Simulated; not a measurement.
## 6 guesses for Mg₃GeN and where they end

All numbers below come from DFT PBE, scalar-relativistic, plane waves, PAW. All cells share a 420 eV cutoff and Γ-centred k meshes spaced at most about 0.3 Å⁻¹ (about 0.25 or finer for metals, 2π included). No spin polarisation in the final relaxations.

Each guess was relaxed in cell and atoms at zero pressure, within the symmetry of its start. These are static total energies at zero pressure. Coordination counts Ge or N atoms around Mg (for each partner element, those within 1.25 times its shortest distance or 1.15 times the sum of covalent radii, where it is the nearest in units of that sum or under 1.3; a plus sign parts groups by distance over the sum of covalent radii; a slash parts the counts of unlike sites).

```csv
guess,made from,start group,V start (Å³/atom),end group,V end (Å³/atom),coordination at the end,gap on mesh (eV),E over the lowest end (meV/atom)
1,ScBRh3 type,Pm-3m,16.3,Pm-3m (antiperovskite),23.4,Mg 2,0,1384
2,GaNi3As type,P-6m2,14.7,P-6m2,18.1,Mg 3/3+3,0,922
3,random cell,P4/mmm,19.6,P4/mmm,24.8,Mg 2/2+2,0,1045
4,random cell,P6/mmm,17.6,P6/mmm,22.9,Mg 2,0,1052
5,random cell,P6/mmm,32.7,?,?,?,?,?
6,K3IO type,Pm-3m,14.5,Pm-3m (antiperovskite),15.6,Mg 2+4,0,0
```

Guess 5 as it starts:

```yaml
crystal:
  lattice:
    - [4.66705, 0.00000, 0.00000]
    - [-2.33352, 4.04178, 0.00000]
    - [0.00000, 0.00000, 8.65823]
  atoms:
    - { symbol: Mg, position: [0.50000, 0.00000, 0.50000] }
    - { symbol: Mg, position: [0.00000, 0.50000, 0.50000] }
    - { symbol: Mg, position: [0.50000, 0.50000, 0.50000] }
    - { symbol: Ge, position: [0.00000, 0.00000, 0.00000] }
    - { symbol: N, position: [0.00000, 0.00000, 0.50000] }
```

Problem. Predict the end of this guess and its energy over the lowest end.

Solution. It ends in space group P6/mmm (No. 191), with a = 5.635 Å, c = 3.915 Å, 21.5 Å³/atom and no gap. It lies 0.96 eV/atom over the lowest end, above guess 2 and below guess 3. The shortest distance is 1.96 Å (Ge–N) in this end and 2.14 Å (Mg–N) in the lowest (guess 6).

```yaml
crystal:
  lattice:
    - [5.63532, 0.00000, 0.00000]
    - [-2.81766, 4.88033, 0.00000]
    - [0.00000, 0.00000, 3.91478]
  atoms:
    - { symbol: Mg, position: [0.50000, 0.00000, 0.50000] }
    - { symbol: Mg, position: [0.00000, 0.50000, 0.50000] }
    - { symbol: Mg, position: [0.50000, 0.50000, 0.50000] }
    - { symbol: Ge, position: [0.00000, 0.00000, 0.00000] }
    - { symbol: N, position: [0.00000, 0.00000, 0.50000] }
```

Energies over the elements count from the elements' standard structures at the same level (N₂ as a molecule), with no fitted energy shifts.

Problem. Is the lowest end bound against the elements?

Solution. Yes: its formation energy is −0.42 eV/atom. A negative formation energy is needed for stability but isn't enough: competing phases decide.

For metals, differences of a few meV/atom aren't resolved. A magnetic state wasn't ruled out in cells without spin, among them Pm-3m at 15.6 Å³/atom, P-6m2, P4/mmm, Pm-3m at 23.4 Å³/atom. Cells relaxed within their symmetry can be saddle points. A lower structure may well exist outside this small set. Some candidate types were left out of the draw beforehand, so a known form may be missing.

Run times: 6 of the runs behind this (PBE cell relaxation; inputs of 5 atoms) took 27 s to 2.2 min of wall time each (median 52 s), on one thread of Arm Neoverse V2. Launch command: `dft run input.yaml --threads 1 --pin off --max-ram 2560MiB --backend cpu --events-out ev --progress --plain --runs-dir out`. The hosts were shared, and the program was a development build.
